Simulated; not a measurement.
Single point with r2SCAN, no spin polarisation. Cutoff 500 eV, PAW datasets, 7×7×7 Γ-centred k mesh, gaussian filling (width 0.2683 eV).

Computed maps in the lattice plane spanned by b (left to right, 6.11 Å, 19 points from zero) and c (bottom to top, 6.11 Å, 19 points from zero), 60° apart, at height 0.250 along a. The fields are smooth PAW ones with compensation charges, not the true ones near nuclei.

Valence density. Digits on a logarithmic scale: 0 up to 0.03 e/Å³, each further digit a factor of 1.6, 9 from 1.3 e/Å³ up:
```
4455432332345554343
4688753111357886544
4699996310258999753
3599999520148999964
3479999731136999985
3247999742014799985
3224788642001468875
3222355531000134554
3444333221000011233
4566543110112210012
5678875311234432113
5788887631256775313
5788678753358999632
4688407874358999953
3578746885337999974
3357888886424799985
3235788876422479985
3223567765422245664
3333345554333333444
```

**Question.** The cell is Cs₂NaCrF₆. Which atoms lie within 0.2 Å of this plane, and where (fractions of b and c)?

**Answer.** Cs at (0.25, 0.25), F at (0.77, 0.23), F at (0.77, 0.77), F at (0.23, 0.77). The whole cell:
```xyz
10
Lattice="0.0000 4.3209 4.3209 4.3209 0.0000 4.3209 4.3209 4.3209 0.0000" Properties=species:S:1:pos:R:3 pbc="T T T"
Cs    2.1604    2.1604    2.1604
Cs    6.4813    6.4813    6.4813
Na    4.3209    4.3209    4.3209
Cr    0.0000    0.0000    0.0000
F     1.9876    4.3209    4.3209
F     4.3209    1.9876    4.3209
F     6.6541    4.3209    4.3209
F     4.3209    6.6541    4.3209
F     4.3209    4.3209    1.9876
F     4.3209    4.3209    6.6541
```

Origin: a known structure type with other elements, at an estimated volume, so it need not be a known compound. Caveats: no spin polarisation, so a magnetic state may lie lower; wide smearing.

The run behind this (10 atoms in its input) took 1.9 min (wall time) on one thread of Arm Neoverse V1, with a peak memory of 0.94 GiB. Launch command: `dft run input.yaml --threads 1 --pin off --max-ram 2560MiB --backend cpu --events-out ev --progress --plain --runs-dir out`. The host was shared, so the time is rough. The program was a development build.
